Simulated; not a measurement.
# Forms of In3Se2: one energy to predict

The calculation used an electronic-structure code, DFT PBE, scalar-relativistic, plane waves, PAW. Settings: cutoff 420 eV, Γ-centred meshes spaced at most about 0.3 Å⁻¹, and about 0.25 Å⁻¹ or finer for metals (2π included), Gaussian smearing. No spin polarisation.

Temperature and zero-point effects are left out. Rows are sorted by volume; energies count from the lowest form computed. Coordination counts Se atoms around In (those within 1.25 times the shortest such distance or 1.15 times the sum of covalent radii, 1.27 where that leaves under three; the shortest distance is added where it exceeds 1.18 times the sum of covalent radii; a slash parts the counts of unlike sites). The table shows 5 of 7 forms computed.

| row | form | source | atoms | coordination | V (Å³/atom) | gap on mesh (eV) | ΔE (meV/atom) |
| --- | --- | --- | --- | --- | --- | --- | --- |
| 1 | anti-tetradymite type, R-3m | invented | 5 | In 3/6 from 3.1 Å | 28.0 | 0 | 0 |
| 2 | I4/mmm | invented | 5 | In 4/4 from 3.2 Å | 29.4 | 0 | 119 |
| 3 | P-6m2 | invented | 5 | In 3/6 from 3.3 Å | 30.9 | 0 | 86 |
| 4 | P-3m1 | invented | 5 | In 3/6 from 3.3 Å | 31.6 | 0 | 80 |
| 5 | P6_3/mmc | invented | 10 | In 3/6 from 3.2 Å | 31.7 | 0 | ? |

The cell of row 5:

Space group P6_3/mmc (No. 194). a = 4.308 Å, b = 4.308 Å, c = 19.745 Å, α = 90.00°, β = 90.00°, γ = 120.00°
| atom | site | symmetry | x | y | z |
| --- | --- | --- | --- | --- | --- |
| In | 4f | 3m. | 0.3333 | 0.6667 | 0.8291 |
| In | 2a | -3m. | 0.0000 | 0.0000 | 0.0000 |
| Se | 4f | 3m. | 0.6667 | 0.3333 | 0.9007 |

Question: Estimate the missing energy, and say where the row ranks.

Answer: 77 meV/atom, which puts it above row 1 and level, within the accuracy, with row 4. Counting Se atoms around In, row 5 has In 3/6 from 3.2 Å and the lowest form (row 1) has In 3/6 from 3.1 Å.

An observed structure of this formula, if there is one, may be missing.

The k mesh leaves some 4 meV/atom of noise in the energy of each metallic cell. In R-3m, P-3m1, P-6m2, I4/mmm an odd number of electrons in the primitive cell allows no gap without spin; a larger cell or a magnetic state could open one. Cells relaxed within their symmetry can be saddle points. Some types were kept out of the candidates beforehand, so the set may lack a known form.
